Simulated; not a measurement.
A calculation with the unnamed code. Plane-wave DFT: an element X is put into a periodic supercell of the crystal below and the atoms relax. X is one of the candidates, and is told by the neutral defect's formation energy over the elements (uncorrected), its moments where the run had spin, and its relaxed neighbours, eight at most.

```
cell
1.0
     3.5827    0.0000    0.0000
     0.0000    3.5827    0.0000
     0.0000    0.0000    3.5827
Yb Ag
1 1
Direct
  0.0000 0.0000 0.0000
  0.5000 0.5000 0.5000
```

- host atoms in supercell: 32
- functional: PBEsol
- wave cutoff: 420 eV
- k mesh: 3, 3, 3
- k shift: 0, 0, 0 mesh steps
- gaussian smearing: 0.05 eV
- start displacement: 0 angstrom
- electrons started on: no chosen atoms
- candidate elements: Ti, Br, Sr, Y, In, Pb
- found formation energy: 0.399 eV
- found largest move from host sites: 0.041 angstrom

| supercell vector | supercell times a (host cell vectors) | supercell times b (host cell vectors) | supercell times c (host cell vectors) |
| --- | --- | --- | --- |
| A | 2 | 2 | 0 |
| B | 2 | 0 | -2 |
| C | 0 | 2 | -2 |

```tsv
change element	change kind	change place a (host cell vectors)	change place b (host cell vectors)	change place c (host cell vectors)
X	on Yb	0	0	0
```

```csv
found neighbour element,found neighbour distance (angstrom)
Ag,3.085
Ag,3.085
Ag,3.085
Ag,3.085
Ag,3.085
Ag,3.085
Ag,3.085
Ag,3.085
```

Question: Which element is X?

Answer: In.

Caveats: 4f shell without a U, which puts 4f levels too near the Fermi level; the atoms kept the symmetry of the start, so a distorted state could lie lower; the supercell is small.

Wall-clock times: PBEsol cell relaxation (2 atoms), 1.6 s; PBEsol single point (32 atoms), 11 s; PBEsol relaxation (32 atoms), 35 s. They ran on 8 threads of Intel Xeon 6975P-C (Granite Rapids). Launch command: `dft run input.yaml --threads 8 --pin off --max-ram 14336MiB --backend cpu --events-out ev --progress --plain --runs-dir out`. This isn't a like-for-like benchmark. The machines were shared with other jobs. The program was a development build.
